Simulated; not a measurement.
# What DFT gives for EuP

```
Eu P
1.0
     0.00000    2.81599    2.81599
     2.81599    0.00000    2.81599
     2.81599    2.81599    0.00000
Eu P
1 1
Direct
  0.00000 0.00000 0.00000
  0.50000 0.50000 0.50000
```

Single point with PBE, collinear spin. Cutoff 420 eV, PAW datasets, 7×7×7 Γ-centred k mesh, gaussian filling (width 0.0164 eV).

Magnetic state (reached from a saved solution, and it need not be the lowest): Eu1 up.

(1) Describe some of the short contacts.

(2) Which element gives electrons and which takes them?

(3) What does the stress say?

(4) Is it stable against the elements?

(5) What happens at the Fermi level?

(6) How large are the moments?

Origin: a known structure type with other elements, at an estimated volume, so it need not be a known compound. Caveats: f shells without a U or exact exchange are poorly placed.

Results:

(1) Eu–P at 2.82 Å: least valence density 0.28 e/Å³ and ELF 0.25 there. These are pseudo-fields; inside the PAW spheres they differ from the all-electron ones.

(2) Bader charges in e: Eu +1.41, P -1.41. In the mean Eu gives up most and P takes most.

(3) The pressure is 8.7 GPa (compression positive), so with the atoms held at these fractions the cell would first expand.

(4) -1.10 eV an atom against the elements' usual phases (free molecules for gases, crystals otherwise, with no correction for O₂ or N₂), so it is bound against them; other compounds may still compete. Relaxing would lower it.

(5) It is a metal, with about 7.8 states/eV a cell as the mean within 0.25 eV of the Fermi level, mostly Eu f (86 %).

(6) Eu1 +6.41 μB of spin moment in Bader basins; net size 6.23 μB a cell.

The run behind this (2 atoms in its input) took 8.6 s on one thread (processor not recorded). The program was a development build.
